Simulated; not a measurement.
Computed with DFT PBE, scalar-relativistic, plane waves, PAW. Several structures of Ga2SnSe from a search were relaxed, and the powder pattern of one of them was computed from 10° to 70° in 2θ (λ = 1.5406 Å).

Cu Kα1 powder pattern (kinematic, no thermal factors).
2θ (°) (relative intensity): 11.63 (1), 23.39 (3), 27.38 (6), 29.84 (91), 35.40 (3), 36.31 (100), 45.32 (29), 47.82 (13), 48.39 (45), 54.42 (2), 57.90 (13), 61.37 (4), 61.98 (20), 68.00 (12), 68.46 (8)

Question: Which structure gives it?
A.

```
Ga Sn Se
1.0
     4.44060    0.00000    0.00000
     0.00000    4.44060    0.00000
     0.00000    0.00000    5.77159
Ga Sn Se
2 1 1
Direct
  0.00000 0.50000 0.25697
  0.50000 0.00000 0.74303
  0.50000 0.50000 0.50000
  0.00000 0.00000 0.00000
```

B.

```
Ga Sn Se
1.0
     4.39777    0.00000    0.00000
    -2.19889    3.80858    0.00000
     0.00000    0.00000    6.93325
Ga Sn Se
2 1 1
Direct
  0.00000 0.00000 0.00540
  0.33333 0.66667 0.48694
  0.00000 0.00000 0.39422
  0.33333 0.66667 0.86344
```

C.

```
Ga Sn Se
1.0
     3.75869    0.00000    0.00000
    -1.87934    3.25512    0.00000
     0.00000    0.00000    7.60159
Ga Sn Se
2 1 1
Direct
  0.66667 0.33333 0.72564
  0.66667 0.33333 0.27436
  0.00000 0.00000 0.00000
  0.33333 0.66667 0.50000
```

Answer: C. Its strongest line, at 2θ = 36.31°, has d = λ/(2 sin θ) = 2.472 Å and is the (1 0 2) reflection of the conventional P-6m2 cell with a = 3.759 Å, c = 7.602 Å. The others have their strongest lines at 23.3° (P3m1); 25.3° (P-4m2). In energy it lies 62 meV/atom above the lowest of those shown.

These are computed cells and needn't be stable.

Time and hardware: 3 of the runs behind this (PBE cell relaxation; inputs of 4 atoms) took 1.8 to 3 min of wall time each, on one thread of Intel Xeon at 2.7 GHz. Launch command: `dft run input.yaml --threads 1 --pin off --max-ram 2560MiB --backend cpu --events-out ev --progress --plain --runs-dir out`. The hosts were shared, so the times are rough. The program was a development build.
